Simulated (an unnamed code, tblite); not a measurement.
NiSeS: GFN1-xTB, run from Python

These are simulated results from tblite 0.8.0, not measurements. The cell was built from a prototype and was relaxed with r2SCAN in plane waves (unnamed code). It may be hypothetical. It is a single sheet, repeated along a and b, with vacuum along c. All runs are without spin polarisation, and a magnetic state may lie lower.

In-plane lattice: a = 3.490 Å, b = 3.490 Å, γ = 120.0°; thickness between the outer nuclei 2.36 Å. Ni has 3 S at 2.28 Å and 3 Se at 2.40 Å; S has 3 Ni at 2.28 Å and 1 Se at 2.36 Å; Se has 1 S at 2.36 Å and 3 Ni at 2.40 Å.

tblite solves periodic systems at the zone centre alone, so the script builds a cluster of 3×3×1 conventional cells (27 atoms), which folds in a coarse mesh of k points.

run.py reads:

```python
import json
from ase import Atoms
from ase.build import make_supercell
from ase.units import Bohr, GPa, Hartree
from tblite.interface import Calculator

atoms = Atoms(['Ni', 'S', 'Se'],
              cell=[[3.49006035, 0.0, 0.0], [-1.74503018, 3.02248093, 0.0], [0.0, 0.0, 29.91933428]],
              scaled_positions=[[0.333333333, 0.666666667, 0.303414315], [0.666666667, 0.333333333, 0.33891775], [0.666666667, 0.333333333, 0.260094432]],
              pbc=True)
cluster = make_supercell(atoms, [[3, 0, 0], [0, 3, 0], [0, 0, 1]])
calc = Calculator('GFN1-xTB', cluster.numbers, cluster.positions / Bohr, lattice=cluster.cell[:] / Bohr, periodic=cluster.pbc)
calc.set('temperature', 0.02 / Hartree)
calc.set('max-iter', 150)
res = calc.singlepoint()
levels = res.get('orbital-energies') * Hartree
nv = round(res.get('orbital-occupations').sum() / 2)
cells = len(cluster) // len(atoms)
out = {'energy_per_cell': res.get('energy') * Hartree / cells, 'homo': levels[nv - 1], 'lumo': levels[nv],
       'stress': (-res.get('virial') * Hartree / cluster.get_volume() / GPa).tolist(), 'charges': res.get('charges')[:len(atoms)].tolist(), 'electrons': 2 * nv / cells}
json.dump(out, open('results.json', 'w'))
for key, value in out.items():
    print(key, value)
```

Command: `python run.py`.

What it printed:

```
------------------------------------------------------------
  cycle        total energy    energy error   density error
------------------------------------------------------------
      1     -96.56513398722  -9.6474849E+01   8.5517559E-01
      2     -56.00477055261   4.0560363E+01   1.2601922E+00
      3     -84.51997056850  -2.8515200E+01   8.4278825E-01
      4     -99.34091837689  -1.4820948E+01   2.8136211E-01
      5     -101.2345837584  -1.8936654E+00   1.9179724E-01
      6     -101.1265339125   1.0804985E-01   1.6711713E-01
      7     -100.9691219353   1.5741198E-01   4.6153262E-01
      8     -101.2505620459  -2.8144011E-01   3.1119051E-02
      9     -101.2582626233  -7.7005775E-03   2.3897216E-02
     10     -101.2623158290  -4.0532056E-03   2.9553421E-03
     11     -101.2623363593  -2.0530304E-05   2.6211335E-03
     12     -101.2624693960  -1.3303678E-04   9.1999102E-04
     13     -101.2624788505  -9.4544616E-06   5.6155630E-04
     14     -101.2624836808  -4.8302610E-06   6.3005061E-05
     15     -101.2624837255  -4.4716273E-08   2.3988283E-05
     16     -101.2624837322  -6.7714865E-09   7.8144690E-06
------------------------------------------------------------

energy_per_cell -306.16583718048815
homo -9.128746310696185
lumo -9.128746310552993
stress [[1.1873348489368312, -1.2839317390013e-06, 3.892129904688737e-09], [-1.28393173898089e-06, 1.1873333320146044, -4.582578431850027e-09], [3.892129890473784e-09, -4.582578429564685e-09, -1.0274668810576557]]
charges [-0.15409437584185348, 0.02120760780887518, 0.13288920576018343]
electrons 22.0
```

The cycle table is in hartree for the whole cluster, and the lines after it are in eV (the energy for one cell). The printed stress is in GPa and positive in compression, and the pressure is its mean diagonal, here averaged over the vacuum too.

GFN1-xTB gives no gap at the points read. On the same cell, plane-wave PBE (unnamed code, 12×12×1 k points and the special points) gives no gap (an overlap of 0.40 eV at the points read) and r2SCAN no gap (an overlap of 0.28 eV at the points read); on shared hosts these took about 16 and 46 core-seconds on the 3-atom cell.

xTB was fitted mostly to molecules, and a small cluster samples few k points, so gaps, pressures and kinks along a curve can be far from a solid's.

Spin-orbit coupling is left out.
